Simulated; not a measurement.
All numbers below come from DFT PBE, scalar-relativistic, plane waves, PAW. All cells share a 420 eV cutoff and Γ-centred k meshes spaced about 0.3 Å⁻¹ or finer (0.25 for metals, 2π included). No spin polarisation.

These are static total energies at zero pressure.

Two forms of Sc₂AlN₂ were relaxed alike.

A.

```
CELL_PARAMETERS angstrom
3.12880 0.00000 0.00000
-1.56440 2.70962 0.00000
0.00000 0.00000 7.42986
ATOMIC_POSITIONS crystal
Sc 0.00000 0.00000 0.99581
Sc 0.66667 0.33333 0.65640
Al 0.33333 0.66667 0.32319
N 0.66667 0.33333 0.19704
N 0.33333 0.66667 0.82756
```

B.

```
CELL_PARAMETERS angstrom
-1.60194 1.60194 6.09576
1.60194 -1.60194 6.09576
1.60194 1.60194 -6.09576
ATOMIC_POSITIONS crystal
Sc 0.66076 0.66076 0.00000
Sc 0.33924 0.33924 0.00000
Al 0.00000 0.00000 0.00000
N 0.83959 0.83959 0.00000
N 0.16041 0.16041 0.00000
```

Problem. Which would you expect to be lower, and how large is the difference?

Solution. B is lower, by 43 meV/atom. A has space group P3m1 (No. 156), 12.6 Å³/atom and no gap on its mesh; B has space group I4/mmm (No. 139), 12.5 Å³/atom and no gap. Counting N atoms around Al and Sc (those within 1.25 times the shortest such distance or 1.15 times the sum of covalent radii; a slash parts the counts of unlike sites), A has Sc 3/6, Al 3 and B has Sc 5, Al 2. In A, Sc on its first site has 3 N at 2.20 Å, 3 N at 2.34 Å, 3 Al at 3.03 Å and 9 Sc at 3.10–3.13 Å; Al has 3 N at 2.04 Å and 6 Sc at 3.03–3.06 Å; N on its first site is surrounded by 3 Al at 2.04 Å and 3 Sc at 2.34 Å; 2 more sites not described. In B, Sc is surrounded by 5 N at 2.18–2.27 Å and 4 Al at 3.00 Å; Al is surrounded by 2 N at 1.96 Å and 8 Sc at 3.00 Å; around N lie 1 Al at 1.96 Å and 5 Sc at 2.18–2.27 Å. Both come from trial cells of a structure search.

Trial moments fell under 0.15 μB along the way in P3m1 and I4/mmm; another start might hold them. With atoms moved at random, B came back. A had no clear such test and can be a saddle point.

Wall times, where recorded: PBE single point (4 runs, 5 atoms), 17 to 25 s each on one thread; PBE cell relaxation (2 runs, 5 atoms), 77 s to 1.7 min each on one thread; PBE phonon run, 3.9 min on 3 threads. They ran on Intel Xeon at 2.7 GHz. Launch command of the longest: `dft run input.yaml --threads 3 --pin off --max-ram 7680MiB --backend cpu --events-out ev --progress --plain --runs-dir out`. Each time covers all that its run computed. The hosts were shared, and the program was a development build.
